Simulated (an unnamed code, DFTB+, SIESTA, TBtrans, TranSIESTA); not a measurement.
**Green-function transport: diisocyanobenzene between two C chains (relaxed at zero bias, lead layers held)**

Which level of theory is enough for the transmission of diisocyanobenzene between two C chains (relaxed at zero bias, lead layers held)? The current runs along the third cell vector; the first and last atoms are layers of the leads.

Main program and level: SIESTA 5.4.2, the unnamed code, TranSIESTA 5.4.2, TBtrans 5.4.2 and DFTB+ 25.1 with libNEGF; PBE, numerical atomic orbitals (DZP), PseudoDojo norm-conserving files converted to PSML; other levels are named step by step, in the first sound run; inputs show where later runs differ.

### Step 1. The structure

The cell holds 30 atoms: 24 C, 2 N and 4 H. Its edges and angles: a = 10.816 Å, b = 9.000 Å, c = 29.996 Å, α = 90.0°, β = 90.0°, γ = 90.0°. Regions: left electrode layer, 6 atoms (6 C); scattering region, 18 atoms (12 C, 2 N and 4 H); right electrode layer, 6 atoms (6 C). Vacuum lies along a and b. The structure's axis is c.

### Step 2. Relaxing the channel

Contact distances set the coupling to the leads, so they are relaxed before any transport step; the lead layers are held so that they stay copies of the electrode cell.

RELAX.fdf

```
SystemLabel RELAX
NumberOfAtoms 30
NumberOfSpecies 3
%block ChemicalSpeciesLabel
  1 6 C
  2 7 N
  3 1 H
%endblock ChemicalSpeciesLabel
LatticeConstant 1.0 Ang
%block LatticeVectors
  10.816016 0.000000 0.000000
  0.000000 9.000000 0.000000
  0.000000 0.000000 29.995723
%endblock LatticeVectors
AtomicCoordinatesFormat Ang
%block AtomicCoordinatesAndAtomicSpecies
  5.408008 4.500000 0.640000 1
  5.408008 4.500000 1.920000 1
  5.408008 4.500000 3.200000 1
  5.408008 4.500000 4.480000 1
  5.408008 4.500000 5.760000 1
  5.408008 4.500000 7.040000 1
  5.408008 4.500000 8.320000 1
  5.408008 4.500000 9.600000 1
  5.408008 4.499999 11.060000 1
  5.408008 4.499999 12.231783 2
  5.408009 4.500000 13.620056 1
  3.250004 4.499994 13.751431 3
  7.566016 4.500007 13.751431 3
  6.627685 4.500000 14.300323 1
  4.188334 4.500000 14.300325 1
  6.627686 4.499995 15.695400 1
  4.188334 4.500001 15.695402 1
  7.566014 4.499995 16.244295 3
  3.250006 4.500005 16.244298 3
  5.408011 4.499996 16.375668 1
  5.408012 4.499998 17.763941 2
  5.408010 4.499999 18.935723 1
  5.408008 4.500000 20.395723 1
  5.408008 4.500000 21.675723 1
  5.408008 4.500000 22.955723 1
  5.408008 4.500000 24.235723 1
  5.408008 4.500000 25.515723 1
  5.408008 4.500000 26.795723 1
  5.408008 4.500000 28.075723 1
  5.408008 4.500000 29.355723 1
%endblock AtomicCoordinatesAndAtomicSpecies
XC.Functional GGA
XC.Authors PBE
PAO.BasisSize DZP
PAO.EnergyShift 0.01 Ry
PAO.SplitNorm 0.15
Mesh.Cutoff 300 Ry
ElectronicTemperature 800 K
Spin non-polarized
MaxSCFIterations 100
SCF.MustConverge false
SCF.DM.Tolerance 0.0002
SCF.H.Tolerance 0.002 eV
SCF.Mixer.Method Pulay
SCF.Mixer.Weight 0.1
SCF.Mixer.History 10
WriteMullikenPop 1
%block kgrid.MonkhorstPack
  1 0 0 0.0
  0 1 0 0.0
  0 0 4 0.0
%endblock kgrid.MonkhorstPack
MD.TypeOfRun Broyden
MD.Steps 40
MD.MaxForceTol 0.05 eV/Ang
MD.MaxDispl 0.15 Ang
Geometry.Must.Converge false
WriteForces true
WriteMDXmol true
%block Geometry.Constraints
  atom [1 -- 6]
  atom [25 -- 30]
%endblock Geometry.Constraints
```

On the command line:

```console
$ OMP_NUM_THREADS=1 mpirun -n 2 siesta RELAX.fdf > relax.out
```

The log of the run:

```text
[set-up: chosen lines alone; mixer, timer, moment and ruler lines and repeats of a warning are left out throughout]
                           *  WELCOME TO SIESTA  *
reinit: Reading from file RELAX.fdf
reinit: System Label: RELAX
%block PAO.Basis                 # Define Basis set
# WARNING: This information might be incomplete!
C                     2                    # Species label, number of l-shells
 n=2   0   2                         # n, l, Nzeta
   4.484      3.048
   1.000      1.000
 n=2   1   2 P   1                   # n, l, Nzeta, Polarization, NzetaPol
   5.436      3.692
   1.000      1.000
N                     2                    # Species label, number of l-shells
 n=2   0   2                         # n, l, Nzeta
   3.944      2.617
   1.000      1.000
 n=2   1   2 P   1                   # n, l, Nzeta, Polarization, NzetaPol
   4.781      3.167
   1.000      1.000
H                     1                    # Species label, number of l-shells
 n=1   0   2 P   1                   # n, l, Nzeta, Polarization, NzetaPol
   5.233      3.529
   1.000      1.000
%endblock PAO.Basis
siesta: System type = chain
initatomlists: Number of atoms, orbitals, and projectors:     30   358   228
redata: Spin configuration                          = none
redata: Mesh Cutoff                                 =   300.0000 Ry
redata: Max. number of SCF Iter                     =      100
Total number of electrons:   110.000000
siesta: k-grid: Number of k-points = 3
  [ 1 -- 6 ]
  [ 25 -- 30 ]
                        Begin Broyden opt. move =      0
Attempting to read DM from file... Failed...
InitMesh: MESH = 120 x 96 x 320 = 3686400
InitMesh: Mesh cutoff (required, used) =   300.000   314.456 Ry
[...]
iscf     Eharris(eV)        E_KS(eV)     FreeEng(eV)     dDmax    Ef(eV) dHmax(eV)
   scf:    1    -4520.739225    -4515.746418    -4515.923328  1.934799 -5.793937 11.517489
   scf:    2    -4528.519618    -4524.961766    -4525.123931  0.058357 -5.400765  5.380895
   scf:    3    -4527.725017    -4526.509957    -4526.663417  0.028991 -5.148036  3.616801
   scf:    4    -4528.436232    -4527.661642    -4527.808179  0.043531 -4.705741  1.916384
   scf:    5    -4528.270479    -4528.066701    -4528.212317  0.047600 -4.188724  0.756758
   scf:    6    -4528.123925    -4528.115760    -4528.263481  0.010738 -4.134423  0.321308
   scf:    7    -4528.128771    -4528.126951    -4528.273637  0.002866 -4.124617  0.186592
   scf:    8    -4528.130920    -4528.129285    -4528.276315  0.001393 -4.121535  0.110291
   scf:    9    -4528.129485    -4528.129742    -4528.276745  0.001973 -4.127386  0.090161
   scf:   10    -4528.129621    -4528.130023    -4528.277455  0.001018 -4.129819  0.023695
   scf:   11    -4528.130236    -4528.130143    -4528.277522  0.000689 -4.130877  0.004387
   scf:   12    -4528.130108    -4528.130129    -4528.277531  0.000618 -4.132713  0.007848
[... 84 or more further cycles, with the geometry moves between them ...]
   scf:    5    -4529.689669    -4529.689641    -4529.839796  0.000128 -4.377553  0.002138
   scf:    6    -4529.689645    -4529.689643    -4529.839797  0.000029 -4.377543  0.001557
SCF Convergence by DM+H criterion
max |DM_out - DM_in|         :     0.0000288733
max |H_out - H_in|      (eV) :     0.0015573563
SCF cycle converged after 6 iterations
[...]
siesta: E_KS(eV) =            -4529.6896
[...]
Max    0.059378    constrained
[...]
Begin Broyden opt. move =     10
[...]
InitMesh: MESH = 120 x 96 x 320 = 3686400
InitMesh: Mesh cutoff (required, used) =   300.000   314.456 Ry
[...]
iscf     Eharris(eV)        E_KS(eV)     FreeEng(eV)     dDmax    Ef(eV) dHmax(eV)
   scf:    1    -4529.686979    -4529.689496    -4529.839622  0.001026 -4.380905  0.047095
   scf:    2    -4529.651254    -4529.677366    -4529.827346  0.002572 -4.377707  0.381283
   scf:    3    -4529.690704    -4529.689713    -4529.839827  0.002322 -4.380495  0.006800
   scf:    4    -4529.689729    -4529.689724    -4529.839837  0.000048 -4.380328  0.003136
   scf:    5    -4529.689729    -4529.689726    -4529.839838  0.000028 -4.380196  0.001017
SCF Convergence by DM+H criterion
max |DM_out - DM_in|         :     0.0000276250
max |H_out - H_in|      (eV) :     0.0010172757
SCF cycle converged after 5 iterations
[...]
siesta: E_KS(eV) =            -4529.6897
[...]
Max    0.075656    constrained
[...]
Begin Broyden opt. move =     11
[...]
InitMesh: MESH = 120 x 96 x 320 = 3686400
InitMesh: Mesh cutoff (required, used) =   300.000   314.456 Ry
[...]
iscf     Eharris(eV)        E_KS(eV)     FreeEng(eV)     dDmax    Ef(eV) dHmax(eV)
   scf:    1    -4529.693093    -4529.689544    -4529.839602  0.000921 -4.376880  0.060443
   scf:    2    -4529.663229    -4529.681374    -4529.831747  0.002832 -4.383864  0.308087
   scf:    3    -4529.691509    -4529.689858    -4529.839985  0.002352 -4.378316  0.006158
   scf:    4    -4529.689850    -4529.689854    -4529.839989  0.000042 -4.378490  0.003813
   scf:    5    -4529.689842    -4529.689849    -4529.839990  0.000045 -4.378673  0.001483
SCF Convergence by DM+H criterion
max |DM_out - DM_in|         :     0.0000449718
max |H_out - H_in|      (eV) :     0.0014827719
SCF cycle converged after 5 iterations
[...]
siesta: E_KS(eV) =            -4529.6898
[...]
Max    0.020855    constrained
[...]
outcoor: Relaxed atomic coordinates (Ang):
[...]
siesta: Final energy (eV):
siesta:  Band Struct. =   -1443.096020
siesta:       Kinetic =    3073.838496
siesta:       Hartree =    7209.775926
siesta:         Edftu =       0.000000
siesta:       Eso     =       0.000000
siesta:    Ext. field =       0.000000
siesta:         Exch. =   -1446.747862
siesta:         Corr. =    -130.005334
siesta:     Bulk bias =       0.000000
siesta:   Exch.-corr. =   -1576.753196
siesta:  Ion-electron =  -17209.285453
siesta:       Ion-ion =    3972.734379
siesta:       Ekinion =       0.000000
siesta: D3 dispersion =       0.000000
siesta:         Total =   -4529.689849
siesta:         Fermi =      -4.378673
siesta: Atomic forces (eV/Ang):
siesta:      1   -0.000000    0.000000    0.041972
siesta:      2    0.000000   -0.000000   -0.055766
siesta:      3   -0.000000   -0.000000    0.088145
siesta:      4    0.000000    0.000000   -0.151392
siesta:      5   -0.000000    0.000000    0.266805
siesta:      6   -0.000000   -0.000000    2.270373
siesta:      7   -0.000000   -0.000000    0.000518
siesta:      8    0.000000   -0.000000   -0.000402
siesta:      9    0.000001    0.000001   -0.010979
siesta:     10    0.000001    0.000001   -0.000411
siesta:     11    0.000001   -0.000001   -0.009763
siesta:     12    0.000983    0.000006    0.020855
siesta:     13   -0.000985   -0.000008    0.020851
siesta:     14   -0.009907   -0.000000    0.002236
siesta:     15    0.009906   -0.000001    0.002236
siesta:     16   -0.009846    0.000006   -0.002526
siesta:     17    0.009846   -0.000002   -0.002526
siesta:     18   -0.000981    0.000003   -0.020837
siesta:     19    0.000952   -0.000006   -0.020851
siesta:     20    0.000001    0.000003    0.008991
siesta:     21   -0.000002    0.000001    0.008453
siesta:     22   -0.000001   -0.000000    0.000117
siesta:     23    0.000001   -0.000001    0.005302
siesta:     24    0.000000   -0.000000   -0.000840
siesta:     25   -0.000000    0.000000   -2.271295
siesta:     26   -0.000000    0.000000   -0.265906
siesta:     27   -0.000000   -0.000000    0.150871
siesta:     28    0.000000   -0.000000   -0.087807
siesta:     29   -0.000000    0.000000    0.055535
siesta:     30   -0.000000    0.000000   -0.041961
siesta: ----------------------------------------
siesta:    Tot   -0.000030    0.000001   -0.000002
[...]
WARNING: BASIS_ENTHALPY and BASIS_HARRIS_ENTHALPY files are deprecated. They will be removed in future releases.
[...]
Mulliken Atomic Populations:
Atom #   charge [q] valence [e]  Species
     1    -0.003154    4.003154  C
     2    -0.007518    4.007518  C
     3    -0.001832    4.001832  C
     4    -0.016054    4.016054  C
     5    -0.006637    4.006637  C
     6    -0.037414    4.037414  C
     7    -0.029253    4.029253  C
     8    -0.082346    4.082346  C
     9    -0.231124    4.231124  C
    10     0.569137    4.430863  N
    11    -0.126005    4.126005  C
    12    -0.217335    1.217335  H
    13    -0.217334    1.217334  H
    14     0.203442    3.796558  C
    15     0.203443    3.796557  C
    16     0.203443    3.796557  C
    17     0.203442    3.796558  C
    18    -0.217335    1.217335  H
    19    -0.217335    1.217335  H
    20    -0.126015    4.126015  C
    21     0.569055    4.430945  N
    22    -0.231075    4.231075  C
    23    -0.082350    4.082350  C
    24    -0.029256    4.029256  C
    25    -0.037406    4.037406  C
    26    -0.006635    4.006635  C
    27    -0.016050    4.016050  C
    28    -0.001830    4.001830  C
    29    -0.007516    4.007516  C
    30    -0.003154    4.003154  C
--------------------
 Total    -0.000000
[...]
Job completed
Job completed
```

It took 5.3 min on 2 MPI ranks of Intel Xeon 6975P-C (Granite Rapids), shared host; peak memory 0.93 GiB.

Relaxation path:

| step | energy less that of the first step (eV) |
| --- | --- |
| 1 | 0.0000 |
| 2 | 6.8590 |
| 3 | -0.8502 |
| 4 | -1.2899 |
| 5 | -1.2920 |
| 6 | -1.5422 |
| 7 | -1.5430 |
| 8 | -1.5563 |
| 9 | -1.5584 |
| 10 | -1.5594 |
| 11 | -1.5595 |

The atoms that moved most (Å):

| atom | dx | dy | dz | length |
| --- | --- | --- | --- | --- |
| C22 | 0.000 | 0.000 | 0.084 | 0.084 |
| C9 | 0.000 | 0.000 | -0.084 | 0.084 |
| C20 | 0.000 | 0.000 | 0.062 | 0.062 |
| C11 | 0.000 | 0.000 | -0.062 | 0.062 |
| C23 | 0.000 | 0.000 | -0.060 | 0.060 |
| C8 | 0.000 | 0.000 | 0.060 | 0.060 |
| H13 | 0.031 | 0.000 | -0.016 | 0.034 |
| H12 | -0.031 | 0.000 | -0.016 | 0.034 |

Numbers from this step:

| Item | Value |
| --- | --- |
| free energy | -4529.8400 eV |
| Fermi energy | -4.379 eV |
| orbitals | 358 |
| largest force component on a free atom | 0.02085 eV/Å |
| geometry steps | 12 |

The path lists 11 of the run's 12 geometries; the energy of the last one is missing from the table. From the first geometry to the last the energy changes by -1.56 eV.

[end of part 1 of 6]

[Logs are printed without paths, hosts, clocks, repeated set-up lines and the standing remarks that a program may print on its own settings, such as how far it seeks lower states.]

[Hosts, paths, dates, database ids (printed as entryN), source tags and the programs' standing remarks are cut or masked in the printed files.]

[The hand estimate by Mott's formula is printed only where it lies within 25 % of the full integral.]
